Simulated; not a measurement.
Computed with DFT PBE, scalar-relativistic, plane waves, PAW. Settings: cutoff 420 eV, Γ-centred meshes spaced at most about 0.3 Å⁻¹ (2π included), Gaussian smearing. No spin polarisation.

Each guess is relaxed in cell and atoms at zero pressure, on a coarse mesh first where it starts far from rest and then on a converged one. The steps can't lower the symmetry of the start, but it can rise. Energies are static (0 K, no zero-point motion).

Two unrelaxed guesses for Al₅BN₆:

Guess 1.

Space group P-3m1 (No. 164). a = 3.264 Å, b = 3.264 Å, c = 15.990 Å, α = 90.00°, β = 90.00°, γ = 120.00°
| atom | site | symmetry | x | y | z |
| --- | --- | --- | --- | --- | --- |
| Al | 2d | 3m. | 0.3333 | 0.6667 | 0.3333 |
| Al | 1b | -3m. | 0.0000 | 0.0000 | 0.5000 |
| Al | 2d | 3m. | 0.3333 | 0.6667 | 0.8333 |
| B | 1a | -3m. | 0.0000 | 0.0000 | 0.0000 |
| N | 2d | 3m. | 0.6667 | 0.3333 | 0.4167 |
| N | 2c | 3m. | 0.0000 | 0.0000 | 0.7500 |
| N | 2d | 3m. | 0.6667 | 0.3333 | 0.9167 |

Guess 2.

Space group P-6m2 (No. 187). a = 2.681 Å, b = 2.681 Å, c = 23.695 Å, α = 90.00°, β = 90.00°, γ = 120.00°
```
atom  site  symmetry       x       y       z
  Al    1c      -6m2  0.3333  0.6667  0.0000
  Al    2h       3m. 0.3333  0.6667  0.3333
  Al    2g       3m. 0.0000  0.0000  0.8333
   B    1b      -6m2  0.0000  0.0000  0.5000
   N    1e      -6m2  0.6667  0.3333  0.0000
   N    2i       3m. 0.6667  0.3333  0.3333
   N    2i       3m. 0.6667  0.3333  0.8333
   N    1f      -6m2  0.6667  0.3333  0.5000
```

Question: Do they relax into the same structure? If not, which is lower?

Answer: No. Guess 1 ends lower, by 185 meV/atom. Guess 1: P-3m1 at 12.3 Å³/atom → P-3m1 at 7.9 Å³/atom; Guess 2: P-6m2 at 12.3 Å³/atom → P-6m2 at 18.4 Å³/atom. Counting B or N atoms around Al (for each partner element, those within 1.25 times its shortest distance or 1.15 times the sum of covalent radii, where it is the nearest in units of that sum or under 1.3), the end of guess 1 has Al 6 and the end of guess 2 has Al 3. End of guess 1. Conventional cell: a = 2.822 Å, c = 13.804 Å. Al on a site of symmetry -3m is surrounded by 6 N at 2.01 Å; B is surrounded by 6 N at 1.91 Å; around N on its first site lie 6 Al at 2.01 Å; 4 more sites not described. End of guess 2. Conventional cell: a = 3.053 Å, c = 27.409 Å. Al on a site of symmetry -6m2 is surrounded by 3 N at 1.76 Å; around B lie 3 N at 1.76 Å; N on a site of symmetry -6m2 has 3 Al at 1.76 Å; 5 more sites not described.

Ends held by symmetry can be saddle points. Neither end is the lowest form computed: that has space group P-6m2 (No. 187) and lies 100 meV/atom below the better end. No dispersion correction is applied, so the spacing and binding between layers, chains or molecules are poorly described (P-6m2), and this can change margins and order among such cells. Some candidate types were left out of the draw beforehand, so a known form may be missing.
